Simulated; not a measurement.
Theory: DFT PBE, scalar-relativistic, plane waves, PAW. All cells share a 420 eV cutoff and Γ-centred k meshes spaced at most about 0.3 Å⁻¹ (2π included). No spin polarisation.

Each guess is relaxed in cell and atoms at zero pressure, on a coarse mesh first where it starts far from rest and then on a converged one. The steps can't lower the symmetry of the start, but it can rise. Energies are static (0 K, no zero-point motion).

Two unrelaxed guesses for MgCd2O3:

A.

```cif
data_structure
_symmetry_space_group_name_H-M 'P-3m1'
_symmetry_Int_Tables_number 164
_cell_length_a 3.5157
_cell_length_b 3.5157
_cell_length_c 8.6118
_cell_angle_alpha 90.000
_cell_angle_beta 90.000
_cell_angle_gamma 120.000
_cell_volume 92.18
loop_
_atom_site_label
_atom_site_type_symbol
_atom_site_symmetry_multiplicity
_atom_site_Wyckoff_symbol
_atom_site_fract_x
_atom_site_fract_y
_atom_site_fract_z
_atom_site_occupancy
Mg1 Mg 1 a 0.00000 0.00000 0.00000 1
Cd1 Cd 2 d 0.33333 0.66667 0.33333 1
O1 O 2 d 0.33333 0.66667 0.83333 1
O2 O 1 b 0.00000 0.00000 0.50000 1
```

B.

```cif
data_structure
_symmetry_space_group_name_H-M 'I4/mmm'
_symmetry_Int_Tables_number 139
_cell_length_a 3.5157
_cell_length_b 3.5157
_cell_length_c 14.9160
_cell_angle_alpha 90.000
_cell_angle_beta 90.000
_cell_angle_gamma 90.000
_cell_volume 184.37
loop_
_atom_site_label
_atom_site_type_symbol
_atom_site_symmetry_multiplicity
_atom_site_Wyckoff_symbol
_atom_site_fract_x
_atom_site_fract_y
_atom_site_fract_z
_atom_site_occupancy
Mg1 Mg 2 b 0.50000 0.50000 0.00000 1
Cd1 Cd 4 e 0.50000 0.50000 0.33333 1
O1 O 2 a 0.00000 0.00000 0.00000 1
O2 O 4 e 0.50000 0.50000 0.16667 1
```

Task: Where do they end, and which end is lower?

Result: A ends lower, by 39 meV/atom. A: P-3m1 at 15.4 Å³/atom → P-3m1 at 12.2 Å³/atom; B: I4/mmm at 15.4 Å³/atom → I4/mmm at 12.5 Å³/atom. Counting O atoms around Cd and Mg (those within 1.25 times the shortest such distance or 1.15 times the sum of covalent radii), the end of A and the end of B both have Mg 6, Cd 6. End of A. Conventional cell: a = 3.239 Å, c = 8.090 Å. Mg has 6 O at 2.19 Å; around Cd lie 6 O at 2.35–2.38 Å; O on a site of symmetry 3m is surrounded by 3 Mg at 2.19 Å and 3 Cd at 2.38 Å; 1 more site not described. End of B. Conventional cell: a = 3.285 Å, c = 13.847 Å. Around Mg lie 2 O at 2.16 Å and 4 O at 2.32 Å; Cd has 5 O at 2.29–2.33 Å and 1 O at 2.47 Å; O on a site of symmetry 4/mmm has 2 Cd at 2.29 Å and 4 Mg at 2.32 Å; 1 more site not described.

Cells without such a test can be saddle points. Shaken at random and relaxed again, the end of A came back.
